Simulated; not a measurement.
Method: DFT PBE, scalar-relativistic, plane waves, PAW. Settings: cutoff 420 eV, Γ-centred meshes spaced at most about 0.3 Å⁻¹, and about 0.25 Å⁻¹ or finer for metals (2π included), Gaussian smearing. No spin polarisation.

Each guess is relaxed in cell and atoms at zero pressure, on a coarse mesh first where it starts far from rest and then on a converged one. The steps can't lower the symmetry of the start, but it can rise. Energies are static (0 K, no zero-point motion).

Two unrelaxed guesses for BiSbS4:

A.

```
Sb Bi S
1.0
     0.00000    4.35870    4.35870
     4.35870    0.00000    4.35870
     4.35870    4.35870    0.00000
Sb Bi S
1 1 4
Direct
  0.75000 0.75000 0.75000
  0.00000 0.00000 0.00000
  0.87426 0.37525 0.37525
  0.37525 0.37525 0.37525
  0.37525 0.87426 0.37525
  0.37525 0.37525 0.87426
```

B.

```
Sb Bi S
1.0
     3.99904    0.00000    0.00000
    -1.99952    3.46327    0.00000
     0.00000    0.00000   10.10843
Sb Bi S
1 1 4
Direct
  0.33333 0.66667 0.50000
  0.00000 0.00000 0.00000
  0.33333 0.66667 0.20459
  0.00000 0.00000 0.29620
  0.00000 0.00000 0.70380
  0.33333 0.66667 0.79541
```

Question: Do they relax into the same structure? If not, which is lower?

Answer: No. B ends lower, by 0.63 eV/atom. A: F-43m at 27.6 Å³/atom → F-43m at 20.2 Å³/atom; B: P-6m2 at 23.3 Å³/atom → P-6m2 at 23.9 Å³/atom. Counting S atoms around Bi and Sb (those within 1.25 times the shortest such distance or 1.15 times the sum of covalent radii, 1.27 where that leaves under three; the shortest distance is added where it exceeds 1.18 times the sum of covalent radii), the end of A has Bi 12 from 3.3 Å, Sb 12 from 3.3 Å and the end of B has Bi 6, Sb 6. End of A. Conventional cell: a = 7.852 Å. Around Sb lie 12 S at 3.25 Å and 4 Bi at 3.40 Å; Bi is surrounded by 12 S at 3.26 Å and 4 Sb at 3.40 Å; S is surrounded by 6 S at 2.77–2.79 Å, 3 Sb at 3.25 Å and 3 Bi at 3.26 Å. End of B. Conventional cell: a = 3.825 Å, c = 11.338 Å. Sb has 6 S at 2.76 Å; Bi has 6 S at 2.81 Å; S on its first site is surrounded by 3 Bi at 2.81 Å and 3 S at 3.18 Å; 1 more site not described.

Ends held by symmetry can be saddle points. Neither end is the lowest form computed: that has Sb and Bi ordered on cadmium iodide sites, space group P2/m (No. 10) and lies 251 meV/atom below the better end. Even the lowest of the cells shown lies +0.13 eV/atom against the elements. No dispersion correction is applied, so the spacing and binding between layers, chains or molecules are poorly described (P-6m2), and this can change margins and order among such cells. These runs have no spin–orbit coupling, which can matter for Bi and Sb. Some candidate types were left out of the draw beforehand, so a known form may be missing.
